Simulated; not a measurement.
Computed with DFT PBE, scalar-relativistic, plane waves, PAW. Cutoff 420 eV, Γ-centred meshes of about 0.25 Å⁻¹ or finer for metals and 0.3 Å⁻¹ for insulators (2π included), Gaussian smearing. No spin polarisation.

These are static total energies at zero pressure.

Two forms of Be₃Cd₂O₃ were relaxed alike.

A.

```cif
data_structure
_symmetry_space_group_name_H-M 'P3m1'
_symmetry_Int_Tables_number 156
_cell_length_a 2.7515
_cell_length_b 2.7515
_cell_length_c 17.3575
_cell_angle_alpha 90.000
_cell_angle_beta 90.000
_cell_angle_gamma 120.000
_cell_volume 113.81
loop_
_atom_site_label
_atom_site_type_symbol
_atom_site_symmetry_multiplicity
_atom_site_Wyckoff_symbol
_atom_site_fract_x
_atom_site_fract_y
_atom_site_fract_z
_atom_site_occupancy
Be1 Be 1 a 0.00000 0.00000 0.34042 1
Be2 Be 1 b 0.33333 0.66667 0.18625 1
Be3 Be 1 a 0.00000 0.00000 0.03172 1
Cd1 Cd 1 a 0.00000 0.00000 0.59647 1
Cd2 Cd 1 c 0.66667 0.33333 0.78363 1
O1 O 1 a 0.00000 0.00000 0.18620 1
O2 O 1 b 0.33333 0.66667 0.03040 1
O3 O 1 b 0.33333 0.66667 0.34180 1
```

B.

```cif
data_structure
_symmetry_space_group_name_H-M 'P3m1'
_symmetry_Int_Tables_number 156
_cell_length_a 2.7395
_cell_length_b 2.7395
_cell_length_c 20.3099
_cell_angle_alpha 90.000
_cell_angle_beta 90.000
_cell_angle_gamma 120.000
_cell_volume 132.00
loop_
_atom_site_label
_atom_site_type_symbol
_atom_site_symmetry_multiplicity
_atom_site_Wyckoff_symbol
_atom_site_fract_x
_atom_site_fract_y
_atom_site_fract_z
_atom_site_occupancy
Be1 Be 1 b 0.33333 0.66667 0.43445 1
Be2 Be 1 c 0.66667 0.33333 0.56558 1
Be3 Be 1 b 0.33333 0.66667 0.99999 1
Cd1 Cd 1 a 0.00000 0.00000 0.21562 1
Cd2 Cd 1 a 0.00000 0.00000 0.78436 1
O1 O 1 c 0.66667 0.33333 0.43325 1
O2 O 1 b 0.33333 0.66667 0.56678 1
O3 O 1 c 0.66667 0.33333 0.99999 1
```

Question: Which form is favoured at zero pressure, and by what margin per atom?

Answer: A is lower, by 26 meV/atom. A has space group P3m1 (No. 156), 14.2 Å³/atom and no gap on its mesh; B has space group P3m1 (No. 156), 16.5 Å³/atom and no gap. Counting O atoms around Be and Cd (those within 1.25 times the shortest such distance or 1.15 times the sum of covalent radii; a plus sign parts nearer from farther groups; the shortest distance is added where it is long for a bond; a slash parts the counts of unlike sites), A has Be 3, Cd 3+3 from 4.6 Å/3+3 from 4.7 Å and B has Be 3, Cd 6+6 from 4.7 Å. Both come from trial cells of a structure search.

For metals, differences of a few meV/atom aren't resolved. Weakly bound directions are ill-defined at this level, which has no dispersion term (P3m1 at 14.2 Å³/atom, P3m1 at 16.5 Å³/atom), and this can change margins and order among such cells. Trial moments fell under 0.15 μB along the way in P3m1; another start might hold them. A has imaginary phonons (to 46i cm⁻¹ on its k mesh, which matters in a metal), so it may be a saddle point. A kick in its own cell came back all the same. Other cells relaxed within their symmetry can be saddle points.

Wall times, where recorded: PBE single point (4 runs, 8 atoms), 17 to 18 s each on one thread; PBE cell relaxation (2 runs, 8 atoms), 32 to 35 s each on one thread; PBE phonon run, 17 min on 3 threads. They ran on Intel Xeon at 2.7 GHz. Launch command of the longest: `dft run input.yaml --threads 3 --pin off --max-ram 7680MiB --backend cpu --events-out ev --progress --plain --runs-dir out`. This isn't a like-for-like benchmark. The hosts were shared, so the times are rough. The program was a development build.
